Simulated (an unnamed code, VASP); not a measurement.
## Two plane-wave programs on BP

The input INCAR:

```
SYSTEM = BP
  ALGO = Normal
  EDIFF = 1E-7
  EDIFFG = -0.04
  ENCUT = 600
  GGA = PE
  IBRION = 2
  ISIF = 3
  ISMEAR = 0
  LASPH = .TRUE.
  LCHARG = .FALSE.
  LREAL = .FALSE.
  LWAVE = .FALSE.
  NELM = 60
  NSW = 90
  PREC = Accurate
  SIGMA = 0.1
```

Contents of KPOINTS:

```
k-points
0
G
  6 6 6
  0 0 0
```

POSCAR

```
BP
1.0
    2.4026611800      1.3871770800      3.0821128000
   -2.4026611800      1.3871770800      3.0821128000
    0.0000000000     -2.7743541600      3.0821128000
B P
2 2
Direct
    0.1133332500      0.1133332500      0.1133332500
    0.8866667500      0.8866667500      0.8866667500
    0.6066355000      0.6066355000      0.6066355000
    0.3933645000      0.3933645000      0.3933645000
```

Input for the unnamed code:

```yaml
crystal:
  lattice:
    - [2.40266118, 1.38717708, 3.0821128]
    - [-2.40266118, 1.38717708, 3.0821128]
    - [0.0, -2.77435416, 3.0821128]
  atoms:
    - { symbol: B, position: [0.11333325, 0.11333325, 0.11333325] }
    - { symbol: B, position: [0.88666675, 0.88666675, 0.88666675] }
    - { symbol: P, position: [0.6066355, 0.6066355, 0.6066355] }
    - { symbol: P, position: [0.3933645, 0.3933645, 0.3933645] }
basis:
  ecutwfc: 420
kpoints:
  mp_grid: { grid: [6, 6, 6] }
hamiltonian:
  xc: pbe
scf:
  occupations: { method: gaussian, width: 0.1 }
  lower_state_search: "off"
output:
  forces: true
  stress: true
  eigenvalues: true
relax:
  adjacent_minimum: "off"
  f_tol: 0.04
  max_steps: 70
  cell: { stress_tol: 0.4 }
```

Alike in both runs: task relaxation of cell and atoms; functional PBE; k mesh 6 × 6 × 6; occupations gaussian, width 0.1 eV; no spin polarisation.

|  | VASP | unnamed code |
| --- | --- | --- |
| version | VASP 6.6.1 | unnamed code |
| potentials or method | VASP PAW PBE potentials, release 64 (B, P) | scalar-relativistic, plane waves, PAW |
| plane-wave cutoff (eV) | 600 | 420 |
| valence electrons in the cell | 16 | 16 |

```csv
,VASP,unnamed code,unnamed code less VASP
"gap on the k mesh at the Fermi level, each at its own relaxed structure (eV)",none,none,-
relaxed volume (Å³/atom),12.73,12.74,+0.012
relaxed cell length with the largest relative difference (Å),3.848,3.850,+0.0018
energy change over the relaxation (meV/atom),-1137,-1136,+0.2
```

A gap of «none» marks a metal or a gap that the smearing closes.

Caveats: the volume moved by over 15 % (VASP).

Run times:

- unnamed code: 7.9 s of wall time on 1 thread of an AMD EPYC 9R45 (Zen 5), started by `dft run input.yaml --threads 1 --pin off --max-ram 2560MiB --backend cpu --events-out ev --progress --plain --runs-dir out`.

Each run was timed once on a shared host, so it is rough. The unnamed code's time covers its whole relaxation, of 10 steps. The unnamed code was a development build.
